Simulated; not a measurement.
Method: DFT PBE, scalar-relativistic, plane waves, PAW. All cells share a 420 eV cutoff and Γ-centred k meshes spaced at most about 0.3 Å⁻¹ (about 0.25 or finer for metals, 2π included). Collinear spin in cells that started with moments and kept them past the coarse steps, no spin elsewhere.

These are static total energies at zero pressure.

Two forms of CrCdC4N4 were relaxed alike.

1. (site moments Cr 2.7 μB)

```cif
data_structure
_symmetry_space_group_name_H-M 'P-43m'
_symmetry_Int_Tables_number 215
_cell_length_a 6.2476
_cell_length_b 6.2476
_cell_length_c 6.2476
_cell_angle_alpha 90.000
_cell_angle_beta 90.000
_cell_angle_gamma 90.000
_cell_volume 243.86
loop_
_atom_site_label
_atom_site_type_symbol
_atom_site_symmetry_multiplicity
_atom_site_Wyckoff_symbol
_atom_site_fract_x
_atom_site_fract_y
_atom_site_fract_z
_atom_site_occupancy
Cr1 Cr 1 a 0.00000 0.00000 0.00000 1
Cd1 Cd 1 b 0.50000 0.50000 0.50000 1
C1 C 4 e 0.18990 0.18990 0.18990 1
N1 N 4 e 0.29794 0.29794 0.29794 1
```

2. (site moments Cr 2.8 μB)

```cif
data_structure
_symmetry_space_group_name_H-M 'P-42m'
_symmetry_Int_Tables_number 111
_cell_length_a 6.9399
_cell_length_b 6.9399
_cell_length_c 4.3921
_cell_angle_alpha 90.000
_cell_angle_beta 90.000
_cell_angle_gamma 90.000
_cell_volume 211.53
loop_
_atom_site_label
_atom_site_type_symbol
_atom_site_symmetry_multiplicity
_atom_site_Wyckoff_symbol
_atom_site_fract_x
_atom_site_fract_y
_atom_site_fract_z
_atom_site_occupancy
Cr1 Cr 1 c 0.00000 0.00000 0.50000 1
Cd1 Cd 1 d 0.50000 0.50000 0.00000 1
C1 C 4 n 0.20128 0.79872 0.37461 1
N1 N 4 n 0.30924 0.69076 0.26242 1
```

Problem. Which would you expect to be lower, and how large is the difference?

Solution. Cell 2 is lower, by 77 meV/atom. Cell 1 has space group P-43m (No. 215), 24.4 Å³/atom and no gap on its mesh; cell 2 has space group P-42m (No. 111), 21.2 Å³/atom and a gap of 1.63 eV. The denser one is the lower, and pressure would at first widen the difference. Even the lower one lies +0.37 eV/atom against the reference forms of the elements (uncorrected), so neither is stable at this level. In cell 1, Cr is surrounded by 4 C at 2.05 Å; Cd is surrounded by 4 N at 2.19 Å; C is surrounded by 1 N at 1.17 Å and 1 Cr at 2.05 Å; N is surrounded by 1 C at 1.17 Å and 1 Cd at 2.19 Å. In cell 2, around Cr lie 4 C at 2.05 Å; Cd has 4 N at 2.20 Å; C has 1 N at 1.17 Å and 1 Cr at 2.05 Å; around N lie 1 C at 1.17 Å and 1 Cd at 2.20 Å. Both come from invented guesses.

Kohn–Sham gaps at this level usually fall short of measured ones. Another magnetic order may lie lower. Cells relaxed within their symmetry can be saddle points. The P-42m cell of CrCdC4N4 came from shaking the P-43m one.

Both forms keep almost the same Cr–C, C–N and Cd–N distances, so the preference for the tetragonal cell comes from angles and packing, not from stronger individual bonds. The coordinates show the CrC4 unit flattened well towards square planar, while CdN4 stays close to tetrahedral. This points to a Jahn–Teller distortion at Cr. With cyanide and Cd(II), charge counting gives Cr(II), d⁴, whose high-spin tetrahedral state has a partly filled t2 shell. Flattening pushes the d orbital aimed at the ligands up and leaves the other two t2-derived orbitals filled in one spin channel, which would explain why a gap of 1.63 eV opens. Closed-shell d¹⁰ Cd has no such drive. The site moments are low for full high spin; covalency with cyanide and the projection probably account for part of this, so the spin assignment remains tentative. The positive energy against the elements partly reflects the very strong bond in N₂, and does not by itself rule out a metastable cyanide framework.

Run times: of two of the runs behind this (PBE cell relaxation; inputs of 10 atoms), the shorter took 60 s of wall time and the longer 3.6 min, on one thread of AMD EPYC 9R45 (Zen 5). Launch command: `dft run input.yaml --threads 1 --pin off --max-ram 2560MiB --backend cpu --events-out ev --progress --plain --runs-dir out`. The hosts were shared with other jobs. The program was a development build.
